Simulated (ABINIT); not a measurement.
Cs2LiP:

```
CELL_PARAMETERS angstrom
4.61908 0.00000 0.00000
-2.30954 4.00024 0.00000
0.00000 0.00000 7.27872
ATOMIC_POSITIONS crystal
Cs 0.33333 0.66667 0.88273
Cs 0.66667 0.33333 0.38934
Li 0.33333 0.66667 0.49674
P 0.66667 0.33333 0.00318
```

The cell was built by a generator and needn't be a form met in nature.

Base run:

| Item | Value |
| --- | --- |
| Program | ABINIT 10.8.3 (patched build) |
| Functional | AM05 |
| Potentials or basis | JTH PAW PBE v2.0 |
| Cutoff | 544 eV |
| k mesh | 5 × 5 × 3 |
| Occupations | fermi-dirac, width 0.05 eV |
| Spin | spin-orbit coupling, no magnetisation |

Its results: band gap on the k mesh none (metal or under the smearing width); pressure 8.5 GPa; largest force 1.321 eV/Å.

The run is repeated on the same cell with these changes: functional from AM05 to PBE; spin from spin-orbit coupling, no magnetisation to no spin polarisation. What comes out?

Band gap on the k mesh none (metal or under the smearing width); pressure 9.5 GPa; largest force 1.488 eV/Å.

Several settings changed at once, so the effect can't be laid on one alone.

Caveats: the PAW data sets were made with another functional, which shifts forces and pressure a little (some runs); forces of over 1 eV/Å show positions far from the minimum, so gaps and moduli don't describe the material at rest (some runs).

Not every run made on this cell is shown here.

Wall-clock times with 4 atoms in the input: PBE single point, 38 s; AM05 single point with spin-orbit coupling, 5.6 min. They ran on one thread of Arm Neoverse V1. Launch command: `abinit run.abi > log 2>&1`. This isn't a like-for-like benchmark. The hosts were shared with other jobs, which can slow a run.
